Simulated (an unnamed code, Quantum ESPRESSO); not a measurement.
# Mode couplings of SrCa in the L10 ordering in a second program, part 3 of 5

Each step names its level of theory.

So far, highest frequency, solved or plainly interpolated (cm⁻¹): step 4 (second program, linear response: Gaussian smearing of 0.2 eV) 137. The relaxed cell has a = 4.132, c = 5.657 Å (conventional setting).

The structure was built from a prototype and need not be the compound's stable phase.

### 5. Ground state with pw.x

Level of this step: DFT PBE, scalar-relativistic, plane waves, GBRV ultrasoft pseudopotentials (Quantum ESPRESSO).

ph.x needs a tightly converged ground state on the same k mesh; the cell is that of the step before.

pw.in reads:

```
&control
   calculation = 'scf'
   prefix = 'x'
   outdir = './tmp'
   pseudo_dir = './pseudo'
   tprnfor = .true.
   tstress = .true.
/
&system
   ibrav = 6
   celldm(1) = 7.80911841
   celldm(3) = 1.36887939
   nat = 2
   ntyp = 2
   ecutwfc = 30.0
   ecutrho = 240.0
   occupations = 'smearing'
   smearing = 'gaussian'
   degauss = 0.01469973
   nbnd = 20
/
&electrons
   conv_thr = 1.0d-11
   mixing_beta = 0.5
/
ATOMIC_SPECIES
 Ca     40.0780  Ca.upf
 Sr     87.6200  Sr.upf
ATOMIC_POSITIONS crystal
 Ca     0.000000000   0.000000000   0.000000000
 Sr     0.500000000   0.500000000   0.500000000
K_POINTS automatic
 6 6 4 0 0 0
```

The run is started by

```console
OMP_NUM_THREADS=1 mpirun -n 4 pw.x -nk 4 -in pw.in > pw.x.log
```

Log:

```text
[banner, memory and clock lines left out]
Program PWSCF v.7.5

     G-vector sticks info

     bravais-lattice index     =            6
     lattice parameter (alat)  =       7.8091  a.u.
     unit-cell volume          =     651.8853 (a.u.)^3
     number of atoms/cell      =            2
     number of atomic types    =            2
     number of electrons       =        20.00
     number of Kohn-Sham states=           20
     kinetic-energy cutoff     =      30.0000  Ry
     charge density cutoff     =     240.0000  Ry
     scf convergence threshold =      1.0E-11
     mixing beta               =       0.5000
     number of iterations used =            8  plain     mixing
     Exchange-correlation= SLA  PW   PBE  PBE
                           (   1   4   3   4   0   0   0)

     celldm(1)=   7.809118  celldm(2)=   0.000000  celldm(3)=   1.368879
     celldm(4)=   0.000000  celldm(5)=   0.000000  celldm(6)=   0.000000

     crystal axes: (cart. coord. in units of alat)
               a(1) = (   1.000000   0.000000   0.000000 )
               a(2) = (   0.000000   1.000000   0.000000 )
               a(3) = (   0.000000   0.000000   1.368879 )

     reciprocal axes: (cart. coord. in units 2 pi/alat)
               b(1) = (  1.000000  0.000000  0.000000 )
               b(2) = (  0.000000  1.000000  0.000000 )
               b(3) = (  0.000000  0.000000  0.730525 )

     PseudoPot. # 1 for Ca read from file:
     ./pseudo/Ca.upf
     Pseudo is Ultrasoft + core correction, Zval = 10.0
     Using radial grid of  845 points,  6 beta functions with:
                l(1) =   0
                l(2) =   0
                l(3) =   1
                l(4) =   1
                l(5) =   2
                l(6) =   2
     Q(r) pseudized with  8 coefficients,  rinner =    1.500   1.500   1.500
                                                       1.500   1.500

     PseudoPot. # 2 for Sr read from file:
     ./pseudo/Sr.upf
     Pseudo is Ultrasoft + core correction, Zval = 10.0
     Using radial grid of  883 points,  6 beta functions with:
                l(1) =   0
                l(2) =   0
                l(3) =   1
                l(4) =   1
                l(5) =   2
                l(6) =   2
     Q(r) pseudized with  6 coefficients,  rinner =    1.400   1.400   1.400
                                                       1.400   1.400

     atomic species   valence    mass     pseudopotential
     Ca               10.00    40.07800     Ca( 1.00)
     Sr               10.00    87.62000     Sr( 1.00)

     16 Sym. Ops., with inversion, found

   Cartesian axes

     site n.     atom                  positions (alat units)
         1        Ca     tau(   1) = (   0.0000000   0.0000000   0.0000000  )
         2        Sr     tau(   2) = (   0.5000000   0.5000000   0.6844397  )

     number of k points=    30  Gaussian smearing, width (Ry)=  0.0147
                       cart. coord. in units 2pi/alat
        k(    1) = (   0.0000000   0.0000000   0.0000000), wk =   0.0138889
        k(    2) = (   0.0000000   0.0000000   0.1826311), wk =   0.0277778
        k(    3) = (   0.0000000   0.0000000  -0.3652623), wk =   0.0138889
        k(    4) = (   0.0000000   0.1666667   0.0000000), wk =   0.0555556
        k(    5) = (   0.0000000   0.1666667   0.1826311), wk =   0.1111111
        k(    6) = (   0.0000000   0.1666667  -0.3652623), wk =   0.0555556
        k(    7) = (   0.0000000   0.3333333   0.0000000), wk =   0.0555556
        k(    8) = (   0.0000000   0.3333333   0.1826311), wk =   0.1111111
        k(    9) = (   0.0000000   0.3333333  -0.3652623), wk =   0.0555556
        k(   10) = (   0.0000000  -0.5000000   0.0000000), wk =   0.0277778
        k(   11) = (   0.0000000  -0.5000000   0.1826311), wk =   0.0555556
        k(   12) = (   0.0000000  -0.5000000  -0.3652623), wk =   0.0277778
        k(   13) = (   0.1666667   0.1666667   0.0000000), wk =   0.0555556
        k(   14) = (   0.1666667   0.1666667   0.1826311), wk =   0.1111111
        k(   15) = (   0.1666667   0.1666667  -0.3652623), wk =   0.0555556
        k(   16) = (   0.1666667   0.3333333   0.0000000), wk =   0.1111111
[...]
k(   23) = (   0.3333333   0.3333333   0.1826311), wk =   0.1111111
        k(   24) = (   0.3333333   0.3333333  -0.3652623), wk =   0.0555556
        k(   25) = (   0.3333333  -0.5000000   0.0000000), wk =   0.0555556
        k(   26) = (   0.3333333  -0.5000000   0.1826311), wk =   0.1111111
        k(   27) = (   0.3333333  -0.5000000  -0.3652623), wk =   0.0555556
        k(   28) = (  -0.5000000  -0.5000000   0.0000000), wk =   0.0138889
        k(   29) = (  -0.5000000  -0.5000000   0.1826311), wk =   0.0277778
        k(   30) = (  -0.5000000  -0.5000000  -0.3652623), wk =   0.0138889

     Dense  grid:    41005 G-vectors     FFT dimensions: (  40,  40,  54)

     Smooth grid:    14437 G-vectors     FFT dimensions: (  27,  27,  40)

     Check: negative core charge=   -0.000003

     Initial potential from superposition of free atoms

     starting charge      19.9609, renormalised to      20.0000

     negative rho (up, down):  6.223E-02 0.000E+00
     Starting wfcs are   23 randomized atomic wfcs

     Self-consistent Calculation

     iteration #  1     ecut=    30.00 Ry     beta= 0.50
     Davidson diagonalization with overlap
     ethr =  1.00E-02,  avg # of iterations =  2.3

     Threshold (ethr) on eigenvalues was too large:
     Diagonalizing with lowered threshold

     Davidson diagonalization with overlap
     ethr =  1.19E-04,  avg # of iterations =  4.5

     negative rho (up, down):  6.331E-02 0.000E+00

     total energy              =    -145.06345378 Ry
     estimated scf accuracy    <       0.02753212 Ry

     iteration #  2     ecut=    30.00 Ry     beta= 0.50
     Davidson diagonalization with overlap
     ethr =  1.38E-04,  avg # of iterations =  2.5

     negative rho (up, down):  6.414E-02 0.000E+00

     total energy              =    -145.06804401 Ry
     estimated scf accuracy    <       0.00710429 Ry

     iteration #  3     ecut=    30.00 Ry     beta= 0.50
     Davidson diagonalization with overlap
     ethr =  3.55E-05,  avg # of iterations =  1.7

     negative rho (up, down):  6.503E-02 0.000E+00

     total energy              =    -145.06902443 Ry
     estimated scf accuracy    <       0.00084617 Ry

     iteration #  4     ecut=    30.00 Ry     beta= 0.50
     Davidson diagonalization with overlap
     ethr =  4.23E-06,  avg # of iterations =  4.7

     negative rho (up, down):  6.542E-02 0.000E+00

[...]
iteration #  6     ecut=    30.00 Ry     beta= 0.50
     Davidson diagonalization with overlap
     ethr =  1.08E-08,  avg # of iterations =  3.4

     negative rho (up, down):  6.544E-02 0.000E+00

     total energy              =    -145.06911419 Ry
     estimated scf accuracy    <       0.00000015 Ry

     iteration #  7     ecut=    30.00 Ry     beta= 0.50
     Davidson diagonalization with overlap
     ethr =  7.75E-10,  avg # of iterations =  2.5

     negative rho (up, down):  6.545E-02 0.000E+00

     total energy              =    -145.06911422 Ry
     estimated scf accuracy    <       0.00000001 Ry

     iteration #  8     ecut=    30.00 Ry     beta= 0.50
     Davidson diagonalization with overlap
     ethr =  6.63E-11,  avg # of iterations =  2.4

     negative rho (up, down):  6.545E-02 0.000E+00

     total energy              =    -145.06911422 Ry
     estimated scf accuracy    <          2.5E-10 Ry

     iteration #  9     ecut=    30.00 Ry     beta= 0.50
     Davidson diagonalization with overlap
     ethr =  1.24E-12,  avg # of iterations =  3.8

     negative rho (up, down):  6.545E-02 0.000E+00

     total energy              =    -145.06911422 Ry
     estimated scf accuracy    <          1.1E-11 Ry

     iteration # 10     ecut=    30.00 Ry     beta= 0.50
     Davidson diagonalization with overlap
     ethr =  1.00E-13,  avg # of iterations =  2.3

     negative rho (up, down):  6.545E-02 0.000E+00

     End of self-consistent calculation

          k = 0.0000 0.0000 0.0000 (  1835 PWs)   bands (ev):

   -37.1737 -31.2366 -18.1575 -18.1272 -18.1272 -13.2333 -13.1675 -13.1675
     1.2971   4.6248   5.5231   6.3334   7.3376   7.3376   7.5375   8.2823
     8.6631   9.9013   9.9013   9.9900

          k = 0.0000 0.0000 0.1826 (  1819 PWs)   bands (ev):

   -37.1736 -31.2366 -18.1576 -18.1272 -18.1272 -13.2371 -13.1675 -13.1675
     1.6560   3.9363   5.7362   6.5582   7.1118   7.4615   7.4615   8.3333
     8.3596   8.9172   8.9172   9.9018

          k = 0.0000 0.0000-0.3653 (  1786 PWs)   bands (ev):

   -37.1736 -31.2366 -18.1576 -18.1271 -18.1271 -13.2408 -13.1676 -13.1676
     2.6424   2.6503   6.3081   6.3544   7.1777   7.6523   7.7013   7.7013
     8.2970   8.2970   8.3898   9.8088

          k = 0.0000 0.1667 0.0000 (  1807 PWs)   bands (ev):

   -37.1731 -31.2348 -18.1564 -18.1372 -18.1264 -13.2298 -13.2049 -13.1644
     1.5962   4.8690   5.5116   6.2003   7.0421   7.4602   7.6081   8.0695
     8.6534   9.1183   9.4462   9.7551

          k = 0.0000 0.1667 0.1826 (  1807 PWs)   bands (ev):

   -37.1731 -31.2348 -18.1566 -18.1372 -18.1263 -13.2330 -13.2047 -13.1644
     1.9408   4.1644   5.6652   6.4669   6.7541   7.4591   7.6295   8.0258
     8.4593   8.8873   9.1241   9.8146

          k = 0.0000 0.1667-0.3653 (  1800 PWs)   bands (ev):

   -37.1731 -31.2347 -18.1568 -18.1372 -18.1263 -13.2362 -13.2045 -13.1644
     2.8676   2.9242   6.1085   6.2152   7.0753   7.3573   7.5779   7.7383
     8.3830   8.4729   9.0088   9.6510

          k = 0.0000 0.3333 0.0000 (  1832 PWs)   bands (ev):

   -37.1721 -31.2311 -18.1570 -18.1541 -18.1247 -13.2788 -13.2229 -13.1582
     2.4334   4.8777   5.5848   6.0057   6.5068   7.2940   7.7189   7.7740
     8.3842   8.7428   9.3890   9.4329

          k = 0.0000 0.3333 0.1826 (  1806 PWs)   bands (ev):

   -37.1721 -31.2311 -18.1572 -18.1546 -18.1247 -13.2780 -13.2249 -13.1581
     2.7246   4.6189   5.1282   6.1287   6.6510   7.3865   7.5401   7.6038
     8.7271   8.8458   9.6687   9.6737

          k = 0.0000 0.3333-0.3653 (  1800 PWs)   bands (ev):

[...]
8.7267   9.2761   9.4918   9.6037

          k = 0.0000-0.5000 0.0000 (  1790 PWs)   bands (ev):

[...]
8.1219   8.9102   9.1282  10.7300

          k = 0.0000-0.5000 0.1826 (  1818 PWs)   bands (ev):

[...]
8.8762   8.9438   9.5258  10.2367

          k = 0.0000-0.5000-0.3653 (  1800 PWs)   bands (ev):

[...]
8.8318   9.4571   9.6929   9.8771

          k = 0.1667 0.1667 0.0000 (  1807 PWs)   bands (ev):

[...]
8.1031   8.8124   9.7962  10.4493

          k = 0.1667 0.1667 0.1826 (  1804 PWs)   bands (ev):

[...]
8.4010   8.9004   8.9580   9.9836

          k = 0.1667 0.1667-0.3653 (  1808 PWs)   bands (ev):

[...]
8.2459   8.3993   9.3812   9.5848

          k = 0.1667 0.3333 0.0000 (  1814 PWs)   bands (ev):

[...]
8.1775   8.9146   9.5367   9.7712

          k = 0.1667 0.3333 0.1826 (  1807 PWs)   bands (ev):

[...]
k = 0.1667 0.3333-0.3653 (  1810 PWs)   bands (ev):

[...]
k = 0.1667-0.5000 0.0000 (  1798 PWs)   bands (ev):

[...]
k = 0.1667-0.5000 0.1826 (  1810 PWs)   bands (ev):

[...]
k = 0.1667-0.5000-0.3653 (  1812 PWs)   bands (ev):

[...]
k = 0.3333 0.3333 0.0000 (  1810 PWs)   bands (ev):

[...]
k = 0.3333 0.3333 0.1826 (  1812 PWs)   bands (ev):

[...]
8.5806   9.2434   9.2481   9.8036

          k = 0.3333 0.3333-0.3653 (  1814 PWs)   bands (ev):

[...]
8.6432   9.0279   9.4146   9.9574

          k = 0.3333-0.5000 0.0000 (  1806 PWs)   bands (ev):

[...]
8.9057   8.9246   9.5550  10.3909

          k = 0.3333-0.5000 0.1826 (  1812 PWs)   bands (ev):

[...]
8.8470   9.3417   9.5687  10.0547

          k = 0.3333-0.5000-0.3653 (  1816 PWs)   bands (ev):

   -37.1701 -31.2238 -18.1638 -18.1530 -18.1511 -13.3006 -13.2616 -13.2118
     4.8943   5.0605   5.1534   5.3915   6.0796   6.2272   7.4988   8.3565
     8.8002   9.2001   9.5441   9.9811

          k =-0.5000-0.5000 0.0000 (  1820 PWs)   bands (ev):

   -37.1696 -31.2221 -18.1630 -18.1630 -18.1492 -13.2959 -13.2959 -13.2038
     4.3533   4.7041   5.6047   5.6047   6.0238   6.0238   8.8637   8.9289
     9.7251   9.7369   9.7369  10.9641

          k =-0.5000-0.5000 0.1826 (  1812 PWs)   bands (ev):

   -37.1696 -31.2220 -18.1628 -18.1628 -18.1496 -13.2962 -13.2962 -13.2060
     4.6285   5.0242   5.5492   5.5492   5.9932   5.9932   8.1136   8.8651
     8.9431   9.4171   9.9649   9.9650

          k =-0.5000-0.5000-0.3653 (  1816 PWs)   bands (ev):

   -37.1696 -31.2220 -18.1627 -18.1627 -18.1500 -13.2965 -13.2965 -13.2083
     5.0325   5.4798   5.4958   5.4958   5.9649   5.9649   7.1822   8.0423
     8.8665   9.3533  10.2101  10.7867

     the Fermi energy is     5.0918 ev

!    total energy              =    -145.06911422 Ry
     estimated scf accuracy    <          2.3E-12 Ry
     smearing contrib. (-TS)   =      -0.00411622 Ry
     internal energy E=F+TS    =    -145.06499800 Ry

     The total energy is F=E-TS. E is the sum of the following terms:
     one-electron contribution =     -65.15661655 Ry
     hartree contribution      =      33.93822900 Ry
     xc contribution           =     -29.91025339 Ry
     ewald contribution        =     -83.93635706 Ry

     convergence has been achieved in  10 iterations

     negative rho (up, down):  6.545E-02 0.000E+00

     Forces acting on atoms (cartesian axes, Ry/au):

     atom    1 type  1   force =     0.00000000    0.00000000    0.00000000
     atom    2 type  2   force =     0.00000000    0.00000000    0.00000000

     Total force =     0.000000     Total SCF correction =     0.000000

     Computing stress (Cartesian axis) and pressure

     negative rho (up, down):  6.545E-02 0.000E+00
          total   stress  (Ry/bohr**3)                   (kbar)     P=        0.34
  -0.00000430   0.00000000   0.00000000           -0.63        0.00        0.00
   0.00000000  -0.00000430   0.00000000            0.00       -0.63        0.00
   0.00000000   0.00000000   0.00001551            0.00        0.00        2.28

     XML data file, charge density, pseudopotentials, collected wavefunctions
```

This step gave:

* pressure: 0.03400 GPa

With these potentials, mesh and smearing the cell is at 0.034 GPa.

[end of part 3 of 5]

[Logs are printed without paths, hosts, clocks, repeated set-up lines and the standing remarks that a program may print on its own settings, such as how far it seeks lower states.]

[Hosts, paths, dates, database ids (printed as entryN), source tags and the programs' standing remarks are cut or masked in the printed files.]
